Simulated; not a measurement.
These are results of DFT PBE, scalar-relativistic, plane waves, PAW, and for the lanthanide a 4f-in-core norm-conserving potential, not measurements. All cells share a 690 eV cutoff and Γ-centred k meshes spaced at most about 0.3 Å⁻¹ (about 0.25 or finer for metals, 2π included). No spin polarisation.

Temperature and zero-point effects are left out.

Compare these two cells of SmZn₃I₂, each relaxed at this level.

A.

```
CELL_PARAMETERS angstrom
2.90751 1.67865 5.30785
-2.90751 1.67865 5.30785
0.00000 -3.35731 5.30785
ATOMIC_POSITIONS crystal
Sm 0.00000 0.00000 0.00000
Zn 0.00000 0.50000 0.00000
Zn 0.50000 0.00000 0.00000
Zn 0.00000 0.00000 0.50000
I 0.62977 0.62977 0.62977
I 0.37023 0.37023 0.37023
```

B.

```
CELL_PARAMETERS angstrom
4.19430 0.00000 0.00000
0.00000 4.67693 0.00000
0.00000 0.00000 9.39856
ATOMIC_POSITIONS crystal
Sm 0.00000 0.50000 0.66647
Zn 0.50000 0.50000 0.16709
Zn 0.50000 0.50000 0.89840
Zn 0.00000 0.50000 0.33265
I 0.00000 0.00000 0.90251
I 0.50000 0.00000 0.53287
```

Problem. Which form is favoured at zero pressure, and by what margin per atom?

Solution. A is lower, by 38 meV/atom. A has space group R-3m (No. 166), 25.9 Å³/atom and no gap on its mesh; B has space group Pmm2 (No. 25), 30.7 Å³/atom and no gap. Counting I atoms around Sm and Zn (those within 1.25 times the shortest such distance or 1.15 times the sum of covalent radii, 1.27 where that leaves under three; the shortest distance is added where it exceeds 1.18 times the sum of covalent radii; a slash parts the counts of unlike sites), A has Sm 6, Zn 6 from 3.6 Å and B has Sm 6, Zn 4 from 3.1 Å/4 from 3.7 Å/6 from 4.0 Å. The denser one is the lower, and pressure would at first widen the difference. In A, Sm is surrounded by 6 Zn at 3.14 Å and 6 I at 3.41 Å; around Zn lie 4 Zn at 2.91 Å, 2 Sm at 3.14 Å and 6 I at 3.57–3.65 Å; I is surrounded by 3 Sm at 3.41 Å, 3 I at 3.56 Å, 9 Zn at 3.57–3.65 Å and 1 I at 4.13 Å. In B, Sm is surrounded by 3 Zn at 3.02–3.14 Å, 6 I at 3.22–3.38 Å and 2 Sm at 4.19 Å; Zn on its first site is surrounded by 3 Zn at 2.53–2.61 Å and 6 I at 4.01–4.16 Å; I on its first site has 4 Zn at 3.14 Å, 2 Sm at 3.22 Å, 4 Zn at 4.01 Å and 4 I at 4.06–4.19 Å; 3 more sites not described. Both come from invented guesses. The lowest form computed isn't among them: it has space group P-3m1 (No. 164), 31.7 Å³/atom and lies 200 meV/atom below the best shown.

These runs have no spin–orbit coupling, which can matter for I. In R-3m, Pmm2 an odd number of valence electrons (the lanthanide is held trivalent, its 4f shell in the core) allows no gap without spin; another valence of the lanthanide, a larger cell or a magnetic state could open one. Cells relaxed within their symmetry can be saddle points. Some types were kept out of the candidates beforehand, so the set may lack a known form.

The lanthanide is trivalent by construction, without f bands, f moments or other valences.
